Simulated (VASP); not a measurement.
# BN in VASP: single point with LDA

Aim: the single point of BN with LDA.

Program: VASP 6.6.1. These are calculated values, not measurements. Logs are shortened: lines on timing, memory, paths and dates and some standing lists are left out, and cuts for length are marked.

### 1 The structure

The cell holds a slab with vacuum, 2 atoms: a = 2.630 Å, b = 2.630 Å, c = 28.000 Å, α = 90.00°, β = 90.00°, γ = 120.00°.

The cell was built by a generator and needn't be a form met in nature.

### 2 Single point, LDA

The input, INCAR:

```
PREC = Accurate
ENCUT = 520
EDIFF = 1E-6
ISMEAR = 0
SIGMA = 0.1
LREAL = F
LASPH = T
NELM = 80
ALGO = Normal
ISIF = 2
LWAVE = F
LCHARG = T
LDIPOL = T
IDIPOL = 3
DIPOL = 0.5 0.5 0.500
GGA = CA
LELF = T
LVHAR = T
LVACPOTAV = T
NBANDS = 11
```

The input, KPOINTS:

```
regular mesh
0
Gamma
  9 9 1
```

The input, POSCAR:

```
BN
1.0
    2.6304372260      0.0000000000      0.0000000000
   -1.3152186130      2.2780254608      0.0000000000
    0.0000000000      0.0000000000     28.0000000000
B N
1 1
Direct
    0.3333333333      0.6666666667      0.5055357143
    0.6666666667      0.3333333333      0.4944642857
```

Potentials or basis: VASP PAW LDA potentials, release 64 (B, N).

Run with:

```bash
cat potpaw_LDA.64/B/POTCAR potpaw_LDA.64/N/POTCAR > POTCAR
mpirun -np 1 vasp_std > vasp.out
```

OUTCAR:

```text
PREC = Accurate
   ENCUT = 520
   EDIFF = 1E-6
   ISMEAR = 0
   LREAL = F
   LASPH = T
   NELM = 80
   ISIF = 2
   GGA = CA

 ion  position               nearest neighbor table
   1  0.333  0.667  0.506-   2 1.55   2 1.55   2 1.55
   2  0.667  0.333  0.494-   1 1.55   1 1.55   1 1.55

  LATTYP: Found a hexagonal cell.
 ALAT       =     2.6304372260
 C/A-ratio  =    10.6446182115

  Lattice vectors:

 A1 = (   2.6304372260,   0.0000000000,   0.0000000000)
 A2 = (  -1.3152186130,   2.2780254608,   0.0000000000)
 A3 = (   0.0000000000,   0.0000000000,  28.0000000000)

Analysis of symmetry for initial positions (statically):
=====================================================================
 Subroutine PRICEL returns:
 Original cell was already a primitive cell.

 Routine SETGRP: Setting up the symmetry group for a
 hexagonal supercell.

 Subroutine GETGRP returns: Found  6 space group operations
 (whereof  6 operations were pure point group operations)
 out of a pool of 24 trial point group operations.

The static configuration has the point symmetry C_3v.

Analysis of symmetry for dynamics (positions and initial velocities):
=====================================================================
 Subroutine PRICEL returns:
 Original cell was already a primitive cell.

 Routine SETGRP: Setting up the symmetry group for a
 hexagonal supercell.

 Subroutine GETGRP returns: Found  6 space group operations
 (whereof  6 operations were pure point group operations)
 out of a pool of 24 trial point group operations.

The dynamic configuration has the point symmetry C_3v.

 Subroutine INISYM returns: Found  6 space group operations
 (whereof  6 operations are pure point group operations),
 and found     1 'primitive' translations

----------------------------------------------------------------------------------------

                                     Primitive cell

  volume of cell :     167.7817

  direct lattice vectors                    reciprocal lattice vectors
     2.630437226  0.000000000  0.000000000     0.380164936  0.219488328  0.000000000
    -1.315218613  2.278025461  0.000000000     0.000000000  0.438976656  0.000000000
     0.000000000  0.000000000 28.000000000     0.000000000  0.000000000  0.035714286

  length of vectors
     2.630437226  2.630437226 28.000000000     0.438976656  0.438976656  0.035714286

  position of ions in fractional coordinates (direct lattice)
     0.333333333  0.666666667  0.505535714
     0.666666667  0.333333333  0.494464286

  ion indices of the primitive-cell ions
   primitive index   ion index
                 1           1
                 2           2

----------------------------------------------------------------------------------------

 KPOINTS: regular mesh

Automatic generation of k-mesh.
 Grid dimensions read from file:
 generate k-points for:    9    9    1

 Generating k-lattice:

  Cartesian coordinates                     Fractional coordinates (reciprocal lattice)
     0.042240548  0.024387592  0.000000000     0.111111111  0.000000000  0.000000000
     0.000000000  0.048775184  0.000000000     0.000000000  0.111111111  0.000000000
     0.000000000  0.000000000  0.035714286     0.000000000  0.000000000  1.000000000

  Length of vectors
     0.048775184  0.048775184  0.035714286

  Shift w.r.t. Gamma in fractional coordinates (k-lattice)
     0.000000000  0.000000000  0.000000000

 Subroutine IBZKPT returns following result:
 ===========================================

 Found     12 irreducible k-points:

 Following reciprocal coordinates:
            Coordinates               Weight
  0.000000  0.000000  0.000000      1.000000
  0.111111  0.000000  0.000000      6.000000
  0.222222  0.000000  0.000000      6.000000
  0.333333  0.000000  0.000000      6.000000
  0.444444  0.000000  0.000000      6.000000
  0.111111  0.111111  0.000000      6.000000
  0.222222  0.111111  0.000000     12.000000
  0.333333  0.111111  0.000000     12.000000
  0.444444  0.111111  0.000000      6.000000
  0.222222  0.222222  0.000000      6.000000
  0.333333  0.222222  0.000000     12.000000
  0.333333  0.333333  0.000000      2.000000
   k-points           NKPTS =     12   k-points in BZ     NKDIM =     12   number of bands    NBANDS=     11
   number of dos      NEDOS =    301   number of ions     NIONS =      2
   total plane-waves  NPLWV =  84000
   dimension x,y,z NGX =    20 NGY =   20 NGZ =  210
   dimension x,y,z NGXF=    40 NGYF=   40 NGZF=  420
   ions per type =               1   1
   NGX,Y,Z   is equivalent  to a cutoff of  12.64, 12.64, 12.47 a.u.
   NGXF,Y,Z  is equivalent  to a cutoff of  25.28, 25.28, 24.94 a.u.
 SYSTEM =  unknown system
   PREC   = accura    normal or accurate (medium, high low for compatibility)
   ISTART =      0    job   : 0-new  1-cont  2-samecut
   ICHARG =      2    charge: 1-file 2-atom 10-const
   ISPIN  =      1    spin polarized calculation?
   LNONCOLLINEAR =      F non collinear calculations
   LSORBIT =      F    spin-orbit coupling
   LASPH  =      T    aspherical Exc in radial PAW
   ENCUT  =  520.0 eV  38.22 Ry    6.18 a.u.   4.89  4.89 52.06*2*pi/ulx,y,z
   NELM   =     80;   NELMIN=  2; NELMDL= -5     # of ELM steps
   EDIFF  = 0.1E-05   stopping-criterion for ELM
   LREAL  =      F    real-space projection
   EDIFFG = 0.1E-04   stopping-criterion for IOM
   NSW    =      0    number of steps for IOM
   IBRION =     -1    ionic relax: 0-MD 1-quasi-New 2-CG
   NFREE  =      0    steps in history (QN), initial steepest desc. (CG)
   ISIF   =      2    stress and relaxation
   ISYM   =      2    0-nonsym 1-usesym 2-fastsym
   POTIM  = 0.5000    time-step for ionic-motion
   TEBEG  =    0.0;   TEEND  =   0.0 temperature during run
   PSTRESS=    0.0 pullay stress
   NELECT =       8.0000    total number of electrons
   NUPDOWN=      -1.0000    fix difference up-down
   EMIN   =  10.00;   EMAX   =-10.00  energy-range for DOS
   EFERMI =   0.00;   METHOD = LEGACY
   ISMEAR =     0;   SIGMA  =   0.10  broadening in eV -4-tet -1-fermi 0-gaus
   EFERMI_NEDOS =   21; number of points for ismear=-14 and -15
   IALGO  =     38    algorithm
   IMIX   =      4    mixing-type and parameters
     AMIX     =   0.40;   BMIX     =  1.00
     AMIX_MAG =   1.60;   BMIX_MAG =  1.00
  volume/ion in A,a.u.               =      83.89       566.12
  Fermi-wavevector in a.u.,A,eV,Ry     =   0.593640  1.121817  4.794811  0.352409
  Thomas-Fermi vector in A             =   1.642917
   LORBIT       =      0    0 simple, 1 ext, 2 COOP (PROOUT), +10 PAW based schemes
   GGA     = CA    functional components
   LHFCALC =     F    Hartree Fock is set to
   AEXX    =    0.0000 exact exchange contribution
   IVDW    =     0    specifies the selected vdW correction
   LEPSILON=     F    determine dielectric tensor
   LRPA    =     F    only Hartree local field effects (RPA)
 non-spin polarized calculation
 Gauss-broadening in eV      SIGMA  =   0.10
  energy-cutoff  :      520.00
  volume of cell :      167.78
 maximum number of plane-waves:      4599
 NGX is ok and might be reduce to    20
   NGX =  9   NGY =  9   NGZ =105

 dipolmoment           0.000000      0.000000      0.000000 electrons x Angstroem

 number of electron       7.9999999 magnetization

 dipolmoment           0.000000      0.000000     -0.067502 electrons x Angstroem

 Free energy of the ion-electron system (eV)
  ---------------------------------------------------
  ext. energy  EPLUGINS =         0.00000000
  ---------------------------------------------------
  free energy    TOTEN  =       -18.16102597 eV

  energy without entropy =      -18.16102597  energy(sigma->0) =      -18.16102597

 E-fermi :  -5.0427     XC(G=0):  -1.5738

 val. band max:       -5.4661727542   @ k =   0.3333   0.3333   0.0000
 cond. band min:      -1.7207007090   @ k =   0.3333   0.3333   0.0000
 fundamental gap:      3.7454720451
 Fermi energy:        -5.0427357204

 k-point     1 :       0.0000    0.0000    0.0000
  band No.  band energies     occupation
      1     -21.8028      2.00000
      2      -9.9198      2.00000
      3      -6.3193      2.00000
      4      -6.3193      2.00000
      5      -1.7069      0.00000
      6       0.0299      0.00000
      7       0.5571      0.00000
      8       1.3575      0.00000
      9       1.7925      0.00000
     10       2.3703      0.00000
     11       2.5687      0.00000

 k-point     2 :       0.1111    0.0000    0.0000
  band No.  band energies     occupation
      1     -21.5869      2.00000
      2      -9.6456      2.00000
      3      -7.2584      2.00000
      4      -6.6958      2.00000
      5      -1.4013      0.00000
      6       0.3842      0.00000
      7       0.9049      0.00000
      8       1.7120      0.00000
      9       2.1222      0.00000
     10       2.6911      0.00000
     11       2.9132      0.00000

 k-point     3 :       0.2222    0.0000    0.0000
  band No.  band energies     occupation
      1     -20.9648      2.00000
      2      -9.3677      2.00000
      3      -8.8098      2.00000
      4      -7.5024      2.00000
      5      -0.7320      0.00000
      6       1.4247      0.00000
      7       1.8867      0.00000
      8       2.7226      0.00000
      9       2.9231      0.00000
     10       3.4881      0.00000
     11       3.8756      0.00000
[... 99 lines left out ...]
 k-point    11 :       0.3333    0.2222    0.0000
  band No.  band energies     occupation
      1     -18.8336      2.00000
      2     -12.6148      2.00000
      3     -10.7192      2.00000
      4      -5.9003      2.00000
      5      -1.5058      0.00000
      6       4.7878      0.00000
      7       6.1210      0.00000
      8       6.8223      0.00000
      9       7.1651      0.00000
     10       7.6633      0.00000
     11       8.0923      0.00000

 k-point    12 :       0.3333    0.3333    0.0000
  band No.  band energies     occupation
      1     -18.5556      2.00000
      2     -12.0621      2.00000
      3     -12.0135      2.00000
      4      -5.4662      2.00000
      5      -1.7207      0.00000
      6       4.8661      0.00000
      7       7.4506      0.00000
      8       7.7994      0.00000
      9       8.9827      0.00000
     10       9.4181      0.00000
     11       9.6352      0.00000

------------------------ aborting loop because EDIFF is reached ----------------------------------------

  FORCE on cell =-STRESS in cart. coord.  units (eV):
  Direction    XX          YY          ZZ          XY          YZ          ZX
  --------------------------------------------------------------------------------------
  -------------------------------------------------------------------------------------
  Total       -5.7591752     -5.7591752     -1.4598151      0.0000000      0.0000000      0.0000000
  in kB      -54.9953954    -54.9953954    -13.9400361      0.0000000      0.0000000      0.0000000
  external PRESSURE =     -41.3102757 kB  Pullay stress =       0.0000000 kB

 VOLUME and BASIS-vectors are now :
 -----------------------------------------------------------------------------
  energy-cutoff  :      520.00
  volume of cell :      167.78
      direct lattice vectors                 reciprocal lattice vectors
     2.630437226  0.000000000  0.000000000     0.380164936  0.219488328  0.000000000
    -1.315218613  2.278025461  0.000000000     0.000000000  0.438976656  0.000000000
     0.000000000  0.000000000 28.000000000     0.000000000  0.000000000  0.035714286

 POSITION                                       TOTAL-FORCE (eV/Angst)
 -----------------------------------------------------------------------------------
     -0.00000      1.51868     14.15500        -0.000000      0.000000     -4.661113
      1.31522      0.75934     13.84500         0.000000     -0.000000      4.661113
 -----------------------------------------------------------------------------------
    total drift:                               -0.000000      0.000000      0.000166

  FREE ENERGIE OF THE ION-ELECTRON SYSTEM (eV)
  ---------------------------------------------------
  free  energy   TOTEN  =       -18.1610259704 eV

  energy  without entropy=      -18.1610259703  energy(sigma->0) =      -18.16102597

 vacuum level on the upper side and lower side of the slab        -0.079         1.960
```

Run time: 20 s. Hardware: 1 thread of AMD EPYC 9R45 (Zen 5), shared host; peak memory 0.18 GiB.

What came out:

- Free energy: -18.1610 eV
- Largest force: 4.661 eV/Å
- Band gap on the k mesh: 3.75 eV, direct
- Ionisation potential of the upper face: 5.39 eV

Forces on the atoms (eV/Å):
```
B    0.000  0.000 -4.661
N    0.000  0.000  4.661
```

Levels at points of the mesh, in eV from the valence-band top:
```
           k point  band 1  band 2  band 3  band 4  band 5  band 6  band 7  band 8  band 9
(0.00, 0.00, 0.00)  -16.34   -4.45   -0.85   -0.85    3.76    5.50    6.02    6.82    7.26
```
